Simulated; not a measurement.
Zincblende CsH at its r2SCAN geometry, run at 4 levels of theory. The calculation is non-magnetic, and the structure need not be a phase that has been made.

The LDA input:
```yaml
crystal:
  lattice:
    - [0.0, 3.4951746045, 3.4951746045]
    - [3.4951746045, 0.0, 3.4951746045]
    - [3.4951746045, 3.4951746045, 0.0]
  atoms:
    - { symbol: Cs, position: [0.0, 0.0, 0.0] }
    - { symbol: H, position: [0.25, 0.25, 0.25] }
kpoints:
  mp_grid: { grid: [6, 6, 6] }
  band_path:
    path:
      - [0.0, 0.0, 0.0]
      - [-0.5, -0.5, 0.0]
      - [-0.375, -0.375, 0.25]
      - [-0.375, 0.0, 0.375]
      - [0.0, 0.0, 0.5]
      - [-0.5, -0.25, 0.25]
      - [0.25, -0.5, -0.25]
      - [0.0, 0.5, 0.5]
    npoints: 1
hamiltonian:
  xc: lda
scf:
  occupations: { method: fixed }
  n_extra_bands: 4
output:
  forces: true
  stress: true
  eigenvalues: true
```

Main results, then, where recorded, the levels near the gap in eV from the Fermi energy (columns number the bands from 0), one row a point of the path (Γ, X, U, K, L, W, W, X):
```
Crystal: 2 atoms, lattice volume = 85.396 Å³
Symmetry: 24 space group operations
Space group: F-43m (ITA 216)
```
```
Basis set: ecut = 420 eV, 1687 PW (Γ)
Bands: 9, of which v1, the nominal top of the filled ones, is band 5 counted from 1 (4 counted from 0)
k-points: 16 of 216 (time reversal used)
Free energy (F): -5520.681810 eV
Fermi energy:    1.202182 eV
--- Stress (GPa, compression-positive) ---
       -0.837860       0.000000       0.000000
        0.000000      -0.837860       0.000000
        0.000000       0.000000      -0.837860
  P = ⅓ Tr σ = -0.8379 GPa (-8.379 kbar)
```
```tsv
band_1	band_2	band_3	band_4	band_5	band_6	band_7
-7.787	-7.787	-7.787	-1.182	3.950	4.907	4.907
-8.189	-7.922	-7.922	-0.032	2.570	4.052	7.242
-8.122	-8.013	-7.893	-0.024	3.067	3.920	5.993
-8.122	-8.013	-7.893	-0.024	3.067	3.920	5.993
-8.202	-7.836	-7.836	-0.320	3.323	4.824	4.824
-8.087	-8.031	-7.928	0.011	3.244	3.977	4.870
-8.087	-8.031	-7.928	0.011	3.244	3.977	4.870
-8.189	-7.922	-7.922	-0.032	2.570	4.052	7.242
```

The LDA gap is indirect, 2.56 eV (W to X), below the direct gap of 2.60 eV at X.

Q: In the first input these blocks are replaced (the band path and keys that only write files left aside):
```yaml
hamiltonian:
  xc: pbe
scf:
  occupations: { method: fixed }
  n_extra_bands: 8
magnetization:
  noncollinear: true
  spin_orbit: true
```
What comes out?

A:
```
Basis set: ecut = 420 eV, 1687 PW (Γ)
Bands: 18, of which v1, the nominal top of the filled ones, is band 10 counted from 1 (9 counted from 0)
k-points: 16 of 216 (time reversal used)
Free energy (F): -5691.102617 eV
Fermi energy:    1.453199 eV
--- Stress (GPa, compression-positive) ---
        0.023608       0.000000       0.000000
        0.000000       0.023608       0.000000
        0.000000       0.000000       0.023608
  P = ⅓ Tr σ = 0.0236 GPa (0.236 kbar)
```
```tsv
band_2	band_3	band_4	band_5	band_6	band_7	band_8	band_9	band_10	band_11	band_12	band_13	band_14	band_15
-8.975	-8.975	-7.314	-7.314	-7.314	-7.314	-1.093	-1.093	4.124	4.124	5.030	5.030	5.030	5.030
-9.147	-9.147	-7.646	-7.646	-7.458	-7.458	-0.072	-0.072	2.838	2.838	4.295	4.295	7.381	7.381
-9.153	-9.130	-7.651	-7.597	-7.489	-7.475	-0.106	-0.022	3.322	3.331	4.117	4.229	6.148	6.157
-9.153	-9.130	-7.651	-7.597	-7.489	-7.475	-0.106	-0.022	3.322	3.331	4.117	4.229	6.148	6.157
-9.115	-9.115	-7.617	-7.617	-7.367	-7.367	-0.324	-0.324	3.598	3.598	4.956	4.956	5.011	5.011
-9.156	-9.131	-7.642	-7.575	-7.522	-7.501	-0.083	0.017	3.500	3.504	4.174	4.275	5.102	5.103
-9.156	-9.131	-7.642	-7.575	-7.522	-7.501	-0.083	0.017	3.500	3.504	4.174	4.275	5.102	5.103
-9.147	-9.147	-7.646	-7.646	-7.458	-7.458	-0.072	-0.072	2.838	2.838	4.295	4.295	7.381	7.381
```
The PBE+SOC gap is indirect, 2.82 eV (W to X), below the direct gap of 2.91 eV at X. The mean stress is close to zero (0.02 GPa).

r2SCAN. Against the first input these blocks differ (the band path and keys that only write files left aside):
```yaml
hamiltonian:
  xc: r2scan
```

```
Basis set: ecut = 500 eV, 2109 PW (Γ)
Bands: 9, of which v1, the nominal top of the filled ones, is band 5 counted from 1 (4 counted from 0)
k-points: 16 of 216 (time reversal used)
Free energy (F): -5702.210438 eV
Fermi energy:    1.200343 eV
--- Stress (GPa, compression-positive) ---
        0.013259       0.000000       0.000000
        0.000000       0.013259       0.000000
        0.000000       0.000000       0.013259
  P = ⅓ Tr σ = 0.0133 GPa (0.133 kbar)
```
```tsv
band_1	band_2	band_3	band_4	band_5	band_6	band_7
-8.053	-8.053	-8.053	-1.006	4.438	5.578	5.578
-8.442	-8.181	-8.181	-0.026	3.153	4.671	8.016
-8.378	-8.268	-8.154	-0.019	3.641	4.548	6.680
-8.378	-8.268	-8.154	-0.019	3.641	4.548	6.680
-8.451	-8.100	-8.100	-0.264	3.929	5.483	5.483
-8.345	-8.284	-8.186	0.009	3.794	4.604	5.656
-8.345	-8.284	-8.186	0.009	3.794	4.604	5.656
-8.442	-8.181	-8.181	-0.026	3.153	4.671	8.016
```

With r2SCAN the valence top lies at W and the conduction bottom at X, 3.14 eV higher; the smallest vertical gap, at X, is 3.18 eV. The mean stress is close to zero (0.01 GPa).

HSE06. Against the first input these blocks differ (the band path and keys that only write files left aside):
```yaml
kpoints:
  mp_grid: { grid: [4, 4, 4] }
hamiltonian:
  xc: hse06
```

```
Basis set: ecut = 420 eV, 1687 PW (Γ)
Bands: 9, of which v1, the nominal top of the filled ones, is band 5 counted from 1 (4 counted from 0)
k-points: 8 of 64 (time reversal used)
Exchange kernel: α = 0.2500, screened, ω = 0.2079 Å⁻¹, Wigner–Seitz truncation, v(0) = 1043.6716 eV·Å³, q-mesh 4×4×4
hybrid outer 1: dexx = +1.376e-3 eV, tail = 3.35e-6 eV
hybrid outer 2: dexx = +5.349e-8 eV, tail = 1.39e-8 eV, Δε = 7.69e-4 eV
Free energy (F): -5691.843738 eV
Fermi energy:    0.759675 eV
--- Stress (GPa, compression-positive) ---
       -0.003103       0.000000       0.000000
        0.000000      -0.003103       0.000000
        0.000000       0.000000      -0.003103
  P = ⅓ Tr σ = -0.0031 GPa (-0.031 kbar)
```
```tsv
band_1	band_2	band_3	band_4	band_5	band_6	band_7
-8.223	-8.223	-8.223	-1.078	5.090	6.147	6.147
-8.642	-8.355	-8.355	-0.032	3.781	5.293	8.563
-8.575	-8.445	-8.327	-0.029	4.283	5.171	7.283
-8.575	-8.445	-8.327	-0.029	4.283	5.171	7.283
-8.646	-8.272	-8.272	-0.289	4.530	6.076	6.076
-8.544	-8.461	-8.360	0.000	4.459	5.234	6.166
-8.544	-8.461	-8.360	0.000	4.459	5.234	6.166
-8.642	-8.355	-8.355	-0.032	3.781	5.293	8.563
```

The HSE06 gap is indirect, 3.78 eV (W to X), below the direct gap of 3.81 eV at X. The mean stress, 0.0 GPa, is small, and the program warns that its thresholds are loose for a hybrid's stress.

The hybrids run on coarser meshes, which limits their stresses and small splittings of levels.

Totals of different functionals, or with and without spin-orbit coupling, can't be compared.

Only the levels marked +SOC include spin-orbit coupling.

Cost: 7 timed runs behind this (inputs of 2 atoms) took 1.4 to 35 s of wall time each (median 4.8 s), on 2 threads of Arm Neoverse V1. For example: LDA single point, 1.4 s; PBE band structure, 2.6 s; r2SCAN single point, 3.6 s; r2SCAN relaxation, 4.8 s; PBE relaxation, 5.4 s; HSE06 single point, 35 s. Launch command: `dft run input.yaml --threads 2 --pin off --max-ram 2211MiB --backend cpu --events-out ev --progress --plain --runs-dir out`. The times give a sense of scale, and aren't a controlled comparison. The hosts were shared with other jobs. The program was a development build.
